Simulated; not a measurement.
Method: DFT PBE, scalar-relativistic, plane waves, PAW. Settings: cutoff 420 eV, Γ-centred meshes spaced at most about 0.3 Å⁻¹, and about 0.25 Å⁻¹ or finer for metals (2π included), Gaussian smearing. No spin polarisation.

Each guess is relaxed in cell and atoms at zero pressure, on a coarse mesh first where it starts far from rest and then on a converged one. The steps can't lower the symmetry of the start, but it can rise. Energies are static (0 K, no zero-point motion).

Two unrelaxed guesses for MgBeS3:

A.

Space group Cmmm (No. 65). a = 4.661 Å, b = 7.903 Å, c = 5.556 Å, α = 90.00°, β = 90.00°, γ = 90.00°
```csv
atom,site,symmetry,x,y,z
Mg,2b,mmm,0.5000,0.0000,0.0000
Be,2d,mmm,0.0000,0.0000,0.5000
S,2c,mmm,0.5000,0.0000,0.5000
S,4j,m2m,0.5000,0.3095,0.5000
```

B.

Space group Pm-3m (No. 221). a = 4.339 Å, b = 4.339 Å, c = 4.339 Å, α = 90.00°, β = 90.00°, γ = 90.00°
```json
{"atom": "Mg", "site": "1b", "symmetry": "m-3m", "x": "0.5000", "y": "0.5000", "z": "0.5000"}
{"atom": "Be", "site": "1a", "symmetry": "m-3m", "x": "0.0000", "y": "0.0000", "z": "0.0000"}
{"atom": "S", "site": "3d", "symmetry": "4/mm.m", "x": "0.5000", "y": "0.0000", "z": "0.0000"}
```

**Question.** Where do they end, and which end is lower?

**Answer.** B ends lower, by 58 meV/atom. A: Cmmm at 20.5 Å³/atom → Cmmm at 23.6 Å³/atom; B: Pm-3m at 16.3 Å³/atom → Pm-3m (cubic perovskite type) at 16.9 Å³/atom. Counting S atoms around Be and Mg (those within 1.25 times the shortest such distance or 1.15 times the sum of covalent radii, 1.27 where that leaves under three; a plus sign parts nearer from farther groups; the shortest distance is added where it exceeds 1.18 times the sum of covalent radii), the end of A has Mg 2, Be 2+2 and the end of B has Mg 12 from 3.1 Å, Be 6. End of A. Conventional cell: a = 4.982 Å, b = 10.418 Å, c = 4.555 Å. Mg has 2 S at 2.28 Å; around Be lie 2 S at 1.97 Å and 2 S at 2.49 Å; S on a site of symmetry mmm has 2 Mg at 2.28 Å and 2 Be at 2.49 Å; 1 more site not described. End of B. Conventional cell: a = 4.392 Å. Mg is surrounded by 12 S at 3.11 Å; around Be lie 6 S at 2.20 Å; S has 2 Be at 2.20 Å, 4 Mg at 3.11 Å and 8 S at 3.11 Å.

Cells without such a test can be saddle points. Shaken at random and relaxed again, the end of B falls into a cell with space group P1 (No. 1), 0.76 eV/atom lower and the lowest form computed, so it is a saddle point or a shallow minimum. No dispersion correction is applied, so the spacing and binding between layers, chains or molecules are poorly described (Cmmm), and this can change margins and order among such cells. Some structure types and database cells were kept out of the candidates from the start, so a known form may be missing.
